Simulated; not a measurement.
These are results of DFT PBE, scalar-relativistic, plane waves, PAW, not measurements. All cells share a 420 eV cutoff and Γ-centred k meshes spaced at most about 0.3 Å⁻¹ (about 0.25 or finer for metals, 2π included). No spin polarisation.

Temperature and zero-point effects are left out.

Two relaxed structures of GaBi₂Sb₃S:

A.

```
CELL_PARAMETERS angstrom
4.79200 0.00000 0.00000
-2.39600 4.14999 0.00000
0.00000 0.00000 11.52962
ATOMIC_POSITIONS crystal
Ga 0.00000 0.00000 0.52414
Sb 0.00000 0.00000 0.04783
Sb 0.66667 0.33333 0.21930
Sb 0.33333 0.66667 0.62588
Bi 0.33333 0.66667 0.35097
Bi 0.66667 0.33333 0.92745
S 0.66667 0.33333 0.67299
```

B.

```
CELL_PARAMETERS angstrom
6.40419 0.00000 0.00000
-3.20210 5.54619 0.00000
0.00000 0.00000 5.38479
ATOMIC_POSITIONS crystal
Ga 0.00000 0.00000 0.00000
Sb 0.56693 0.00000 0.00000
Sb 0.00000 0.56693 0.00000
Sb 0.43307 0.43307 0.00000
Bi 0.33333 0.66667 0.50000
Bi 0.66667 0.33333 0.50000
S 0.00000 0.00000 0.50000
```

Question: Which is lower in energy, and by how much?

Answer: B is lower, by 35 meV/atom. A has space group P3m1 (No. 156), 32.8 Å³/atom and no gap on its mesh; B has space group P-62m (No. 189), 27.3 Å³/atom and no gap. Counting S or Sb atoms around Bi and Ga (for each partner element, those within 1.25 times its shortest distance or 1.15 times the sum of covalent radii, where it is the nearest in units of that sum or under 1.3; a slash parts the counts of unlike sites), A has Ga 3, Bi 4/5 and B has Ga 5, Bi 6. The denser one is the lower, and pressure would at first widen the difference. Even the lower one lies +0.14 eV/atom against the reference forms of the elements (uncorrected), so neither is stable at this level. In A, Ga has 3 Sb at 3.01 Å, 3 S at 3.26 Å and 3 Bi at 3.41 Å; Sb on its first site has 3 Bi at 3.10 Å and 3 Sb at 3.40 Å; Bi on its first site has 4 Sb at 3.16–3.17 Å and 3 Ga at 3.41 Å; around S lie 3 Sb at 2.82 Å, 1 Bi at 2.93 Å and 3 Ga at 3.26 Å; 3 more sites not described. In B, Ga is surrounded by 2 S at 2.69 Å and 3 Sb at 2.77 Å; Sb is surrounded by 1 Ga at 2.77 Å, 4 Sb at 3.29 Å and 4 Bi at 3.29 Å; Bi has 6 Sb at 3.29 Å, 3 S at 3.70 Å and 3 Bi at 3.70 Å; around S lie 2 Ga at 2.69 Å and 6 Bi at 3.70 Å. Both come from invented guesses. The lowest form computed isn't among them: it has space group P4mm (No. 99), 30.9 Å³/atom and lies 35 meV/atom below the best shown.

These runs have no spin–orbit coupling, which can matter for Bi and Sb. Cells relaxed within their symmetry can be saddle points. Some candidate types were left out of the draw beforehand, so a known form may be missing.
